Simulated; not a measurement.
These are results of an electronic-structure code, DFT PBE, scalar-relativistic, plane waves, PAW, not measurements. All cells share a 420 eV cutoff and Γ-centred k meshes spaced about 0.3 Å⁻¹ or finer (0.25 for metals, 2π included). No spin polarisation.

This relaxed Si4Ge2Ru cell comes from a structure search over trial cells.

```
Si Ge Ru
1.0
     3.99284   -3.96999    0.00000
     3.99284    3.96999    0.00000
     0.00000    0.00000    7.23674
Si Ge Ru
8 4 2
Direct
  0.47532 0.05850 0.75000
  0.94150 0.52468 0.75000
  0.05850 0.47532 0.25000
  0.52468 0.94150 0.25000
  0.66160 0.66160 0.50000
  0.66160 0.66160 0.00000
  0.33840 0.33840 0.50000
  0.33840 0.33840 0.00000
  0.16035 0.83965 0.47304
  0.16035 0.83965 0.02696
  0.83965 0.16035 0.52696
  0.83965 0.16035 0.97304
  0.64517 0.35483 0.25000
  0.35483 0.64517 0.75000
```

Problem. Is this structure dynamically stable?

Solution. It is locally stable on this q mesh, but a lower structure lies near. The phonons at Γ show no imaginary mode. (Phonon run: 6×6×4 k mesh, Gaussian smearing of 0.10 eV.) With atoms moved at random and symmetry off, it falls by 31 meV/atom into P2_1/m (No. 11). Conventional cell: a = 5.003 Å, b = 7.434 Å, c = 6.069 Å, β = 90.7°. Si on a site of symmetry m has 2 Ru at 2.55–2.69 Å, 2 Si at 2.63 Å, 2 Ge at 2.69 Å, 2 Ge at 2.87 Å and 2 Si at 2.98 Å; around Si on a second site of symmetry m lie 1 Ru at 2.44 Å, 2 Si at 2.46 Å and 2 Ge at 2.65 Å; Ge is surrounded by 5 Si at 2.55–2.87 Å, 1 Ru at 2.58 Å and 1 Ge at 2.59 Å; Ru is surrounded by 7 Si at 2.44–2.69 Å and 2 Ge at 2.58 Å; 1 more site not described.

Space group P2_1/m (No. 11). a = 5.003 Å, b = 7.434 Å, c = 6.069 Å, α = 90.00°, β = 90.72°, γ = 90.00°
```tsv
atom	site	symmetry	x	y	z
Si	2e	m	0.0998	0.2500	0.5321
Si	2e	m	0.4883	0.2500	0.0484
Si	4f	1	0.6475	0.4586	0.3372
Ge	4f	1	0.8797	0.5229	0.8119
Ru	2e	m	0.3835	0.7500	0.3384
```

Phonons of metals hang on the k mesh and the smearing.

Wall time of the runs, where recorded: PBE cell relaxation (2 runs, 14 atoms), 4.4 to 5.1 min each on one thread; PBE phonon run, 13 min on 3 threads. They ran on Arm Neoverse V2. Launch command of the longest: `dft run input.yaml --threads 3 --pin off --max-ram 7680MiB --backend cpu --events-out ev --progress --plain --runs-dir out`. This isn't a like-for-like benchmark. The hosts were shared, so the times are rough. The program was a development build.
